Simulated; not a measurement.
Theory: DFT PBE, scalar-relativistic, plane waves, PAW. All cells share a 420 eV cutoff and Γ-centred k meshes spaced at most about 0.3 Å⁻¹ (about 0.25 or finer for metals, 2π included). Spin is collinear.

Each guess is relaxed in cell and atoms at zero pressure, on a coarse mesh first where it starts far from rest and then on a converged one. The steps can't lower the symmetry of the start, but it can rise. Energies are static (0 K, no zero-point motion).

Two unrelaxed guesses for VH4:

Guess 1. (collinear spin from parallel moments)

```yaml
crystal:
  lattice:
    - [-2.20646, 2.20646, 2.20646]
    - [2.20646, -2.20646, 2.20646]
    - [2.20646, 2.20646, -2.20646]
  atoms:
    - { symbol: V, position: [0.00000, 0.00000, 0.00000] }
    - { symbol: H, position: [0.00000, 0.00000, 0.50000] }
    - { symbol: H, position: [0.50000, 0.00000, 0.00000] }
    - { symbol: H, position: [0.50000, 0.50000, 0.50000] }
    - { symbol: H, position: [0.00000, 0.50000, 0.00000] }
```

Guess 2. (collinear spin from parallel moments)

```yaml
crystal:
  lattice:
    - [-2.62285, 2.62285, 1.63424]
    - [2.62285, -2.62285, 1.63424]
    - [2.62285, 2.62285, -1.63424]
  atoms:
    - { symbol: V, position: [0.00000, 0.00000, 0.00000] }
    - { symbol: H, position: [0.40000, 0.20000, 0.60000] }
    - { symbol: H, position: [0.20000, 0.60000, 0.80000] }
    - { symbol: H, position: [0.60000, 0.80000, 0.40000] }
    - { symbol: H, position: [0.80000, 0.40000, 0.20000] }
```

**Question.** Where do they end, and which end is lower?

**Answer.** Guess 2 ends lower, by 225 meV/atom. Guess 1: Im-3m at 8.6 Å³/atom → Im-3m at 6.9 Å³/atom; Guess 2: I4/m at 9.0 Å³/atom → I4/m at 5.0 Å³/atom. Counting H atoms around V (those within 1.25 times the shortest such distance or 1.15 times the sum of covalent radii, 1.27 where that leaves under three), the end of guess 1 has V 8 and the end of guess 2 has V 12. End of guess 1. Conventional cell: a = 4.109 Å. Around V lie 8 H at 1.78 Å; H has 2 V at 1.78 Å and 6 H at 2.05 Å. End of guess 2. Conventional cell: a = 4.285 Å, c = 2.742 Å. V is surrounded by 12 H at 1.88–1.89 Å and 2 V at 2.74 Å; around H lie 4 H at 1.77–1.84 Å, 3 V at 1.88–1.89 Å, 4 H at 2.06 Å and 1 H at 2.17 Å.

Cells without such a test can be saddle points. Shaken at random and relaxed again, the end of guess 2 falls into a cell with space group Imma (No. 74), 60 meV/atom lower and the lowest form computed, so it is a saddle point or a shallow minimum. Even the lowest of the cells shown lies +0.21 eV/atom against the elements. With hydrogen, zero-point motion can shift such differences by 10 meV/atom or more. Another magnetic order may lie lower. Some candidate types were left out of the draw beforehand, so a known form may be missing.
